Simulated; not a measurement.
These are results of an electronic-structure code, DFT PBE, scalar-relativistic, plane waves, PAW, and for the lanthanide a 4f-in-core norm-conserving potential, not measurements. Settings: cutoff 660 eV, Γ-centred meshes spaced at most about 0.3 Å⁻¹, and about 0.25 Å⁻¹ or finer for metals (2π included), Gaussian smearing. No spin polarisation.

These are static total energies at zero pressure.

Question: Which of these relaxed structures of Pr2SbSe2 is the lowest in energy?
A.

```xyz
5
Lattice="5.5325 0.0000 0.0000 0.0000 5.5325 0.0000 0.0000 0.0000 5.9564" Properties=species:S:1:pos:R:3 pbc="T T T"
Pr    2.7663    2.7663    0.0000
Pr    0.0000    0.0000    2.9782
Sb    2.7663    2.7663    2.9782
Se    0.0000    2.7663    0.0000
Se    2.7663    0.0000    0.0000
```

B.

```xyz
5
Lattice="3.7735 0.0000 0.0000 0.0000 3.7735 0.0000 0.0000 0.0000 12.3867" Properties=species:S:1:pos:R:3 pbc="T T T"
Pr    1.8867    1.8867    9.9155
Pr    1.8867    1.8867    2.4712
Sb    0.0000    0.0000    0.0000
Se    0.0000    0.0000    3.7673
Se    0.0000    0.0000    8.6195
```

Answer: B. The other, A, lies 0.67 eV/atom higher. Forms: B P4/mmm; A P4/mmm. Counting Sb or Se atoms around Pr (for each partner element, those within 1.25 times its shortest distance or 1.15 times the sum of covalent radii, where it is the nearest in units of that sum or under 1.3; a plus sign parts groups by distance over the sum of covalent radii; a slash parts the counts of unlike sites): B has Pr 4+4; A has Pr 6/12. Both come from invented guesses. The lowest form computed isn't among them: it has space group P-3m1 (No. 164), 31.8 Å³/atom and lies 65 meV/atom below the best shown.

No dispersion correction is applied, so the spacing and binding between layers, chains or molecules are poorly described (P4/mmm at 35.3 Å³/atom), and this can change margins and order among such cells. These runs have no spin–orbit coupling, which can matter for Sb. In P4/mmm at 35.3 Å³/atom, P4/mmm at 36.5 Å³/atom an odd number of valence electrons (the lanthanide is held trivalent, its 4f shell in the core) allows no gap without spin; another valence of the lanthanide, a larger cell or a magnetic state could open one. Cells relaxed within their symmetry can be saddle points. Some structure types and database cells were kept out of the candidates from the start, so a known form may be missing.

The lanthanide is trivalent by construction, without f bands, f moments or other valences.
